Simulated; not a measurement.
Crystal: PtRh.

```
CELL_PARAMETERS angstrom
0.00000 2.43486 2.43486
2.43486 0.00000 2.43486
2.43486 2.43486 0.00000
ATOMIC_POSITIONS crystal
Rh 0.50000 0.50000 0.50000
Pt 0.00000 0.00000 0.00000
```

The cell was built by a generator and needn't be a form met in nature.

| Item | Value |
| --- | --- |
| Program | unnamed code |
| Task | relaxation of cell and atoms |
| Functional | PBE |
| Dispersion | D4 |
| Potentials or basis | built-in PAW |
| Cutoff | 420 eV (not typed: the program's choice for these potentials) |
| k mesh | 9 × 9 × 9 |
| Occupations | fermi-dirac, width 0.05 eV |
| Spin | no spin polarisation |

At the start: volume 14.44 Å³/atom.

**Question.** How do energy, volume and symmetry change on relaxing?

**Answer.** It ends after 5 steps and the volume is 16.74 Å³/atom (+16.0 %); space group Fm-3m (No. 225, to 0.05 Å).

The path:
```
step  energy change (eV)  largest force (eV/Å)  volume (Å³)
   1              0.0000                0.0000        28.87
   2             -0.5439                0.0000        33.30
   3             -0.5444                0.0000        33.44
   4             -0.5444                0.0000        33.48
   5             -0.5474                0.0000        33.48
```

Final structure:
```
Rh Pt
1.0
     0.00000    2.55811    2.55811
     2.55811    0.00000    2.55811
     2.55811    2.55811    0.00000
Rh Pt
1 1
Direct
  0.50000 0.50000 0.50000
  0.00000 0.00000 0.00000
```

Caveat: the volume moved by over 15 %; the plane-wave basis is chosen anew once the cell has moved, so the energies of steps on either side of that aren't comparable; pairwise dispersion overbinds metals, which lowers pressure and volume.

Run time: the PBE+D4 cell relaxation behind this (2 atoms in its input) needed 5.2 s of wall time on 2 threads of AMD EPYC 7R43 (Zen 3), with a peak memory of 0.38 GiB. The command was `dft run input.yaml --threads 2 --pin off --max-ram 5632MiB --backend cpu --events-out ev --progress --plain --runs-dir out`. The host was shared, and the program was a development build.
